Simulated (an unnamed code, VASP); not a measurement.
One calculation of RbH, two programs

```xyz
16
Lattice="0.0000 6.0370 6.0370 6.0370 0.0000 6.0370 6.0370 6.0370 0.0000" Properties=species:S:1:pos:R:3 pbc="T T T"
Rb    0.0000    0.0000    0.0000
Rb    3.0185    3.0185    0.0000
Rb    3.0185    0.0000    3.0185
Rb    6.0370    3.0185    3.0185
Rb    0.0000    3.0185    3.0185
Rb    3.0185    6.0370    3.0185
Rb    3.0185    3.0185    6.0370
Rb    6.0370    6.0370    6.0370
H     3.0185    3.0185    3.0185
H     6.0370    6.0370    3.0185
H     6.0370    3.0185    6.0370
H     9.0555    6.0370    6.0370
H     3.0185    6.0370    6.0370
H     6.0370    9.0555    6.0370
H     6.0370    6.0370    9.0555
H     9.0555    9.0555    9.0555
```

Alike in both runs: task electric field gradients; functional PBE; k mesh 3 × 3 × 3; no spin polarisation.

```csv
,VASP,unnamed code
version,VASP 6.6.1,unnamed code
potentials or method,"VASP PAW PBE potentials, release 64 (Rb_sv, H)","plane-wave PAW, scalar-relativistic"
plane-wave cutoff (eV),520,420
occupations,"gaussian, width 0.01 eV",fixed
valence electrons in the cell,80,80
```

|  | VASP | unnamed code | unnamed code less VASP |
| --- | --- | --- | --- |
| gap on the k mesh at the Fermi level (eV) | 2.92 | 2.92 | +0.002 |
| Vzz of the field gradient on the site that differs most (V/Å²) | 0.0 | 0.0 | 0.00 |

The unnamed code warned: «gradients_without_spin_orbit».

As with any semilocal functional, this PBE gap is likely too small.

Run times:

|  | VASP | unnamed code |
| --- | --- | --- |
| wall time | not given | 13 s |
| run on | 1 core | 1 thread |
| processor | Intel Xeon Platinum 8488C (Sapphire Rapids) | Intel Xeon Platinum 8488C (Sapphire Rapids) |
| launch command | `mpirun -np 1 vasp_std > vasp.out` | `dft run input.yaml --threads 1 --pin off --max-ram 2560MiB --backend cpu --events-out ev --progress --plain --runs-dir out` |

Each time is that of a single run on a shared host, so it is rough. A time includes anything else that the run computed. The unnamed code was a development build.
